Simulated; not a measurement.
LuP in the zincblende structure, relaxed with r2SCAN: 5 runs, each a construction of maximally localised Wannier functions. Space group F-43m (No. 216), cubic; a = 6.137 Å in the conventional setting, 28.90 Å³ an atom. Around Lu lie 4 P at 2.66 Å; around P lie 4 Lu at 2.66 Å. Spin-unpolarised throughout. Whether this structure exists isn't addressed.

```
Lu P
1.0
     0.00000    3.06875    3.06875
     3.06875    0.00000    3.06875
     3.06875    3.06875    0.00000
Lu P
1 1
Direct
  0.00000 0.00000 0.00000
  0.25000 0.25000 0.25000
```

Windows count from the top of the filled bands; a dash means that no such window was set (without an outer window there is no disentanglement).

```csv
functional,SCF mesh,trial orbitals,functions,mesh,window (eV),frozen (eV),Ω total (Å²),Ω invariant (Å²),largest spread (Å²),least projectability,"interpolation miss of the model's filled bands (eV, to the nearest computed level)"
PBE,6×6×6,"P s, P p",4,6×6×6,–,–,9.31,8.12,2.33,0.83,0.007
PBE,6×6×6,"P s, P p",4,4×4×4,–,–,8.63,7.44,2.16,0.83,0.034
PBE,6×6×6,P p,3,6×6×6,–,–,9.35,9.15,3.12,0.79,0.007
r2SCAN,6×6×6,"P s, P p",4,6×6×6,–,–,9.07,7.89,2.27,0.84,0.005
HSE06,6×6×6,"P s, P p",4,6×6×6,–,–,8.73,7.56,2.18,0.85,–
```

A dash in the last column means that the miss wasn't evaluated.

For P s, P p with PBE the spread goes 8.63 Å² (4×4×4), 9.31 Å² (6×6×6): finite differences on a coarse mesh understate it.

Spin-orbit coupling is left out.

Run times: 5 timed runs behind this (inputs of 2 atoms) took 1.9 s to 2 min of wall time each (median 2.3 s), on 4 threads of Arm Neoverse V1. Launch command: `dft run input.yaml --threads 4 --pin off --max-ram 3686MiB --backend cpu --events-out ev --progress --plain --runs-dir out`. The hosts were shared, so the times are rough. The program was a development build.
